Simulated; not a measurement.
## MgF2 (Pbcn) at 2 levels of theory

One geometry, relaxed with PBE; plane waves with PAW potentials, scalar-relativistic. No spin polarisation. Gaps are the least over mesh and band path; pressure is positive in compression.

```xyz
12
Lattice="4.6620 0.0000 0.0000 0.0000 5.6441 0.0000 0.0000 0.0000 5.1229" Properties=species:S:1:pos:R:3 pbc="T T T"
Mg    0.0000    3.7081    3.8422
Mg    2.3310    4.7581    1.2807
Mg    0.0000    1.9360    1.2807
Mg    2.3310    0.8860    3.8422
F     3.3949    0.6553    2.1395
F     3.5982    2.1668    4.7009
F     1.0638    2.1668    2.9834
F     1.2672    0.6553    0.4219
F     1.2672    4.9888    2.9834
F     1.0638    3.4773    0.4219
F     3.5982    3.4773    2.1395
F     3.3949    4.9888    4.7009
```

```
level  cutoff (eV)  k mesh  gap (eV)  pressure (GPa)
  PBE          420   6×4×6      7.02             0.0
```

Task: What comes out on the same cell with r2SCAN?

Result:
```csv
level,cutoff (eV),k mesh,gap (eV),pressure (GPa)
r2SCAN,500,6×4×6,7.92,-4.7
```

It was reached by relaxing an invented guess, and it needn't be the stable form of this composition.

Wall time of the runs with 12 atoms in the input, where recorded: PBE single point, 2.3 min; PBE cell relaxation, 3.2 min; r2SCAN single point, 3.8 min. They ran on one thread of Arm Neoverse V1. The times give a sense of scale, and aren't a controlled comparison. The hosts were shared, and the program was a development build.
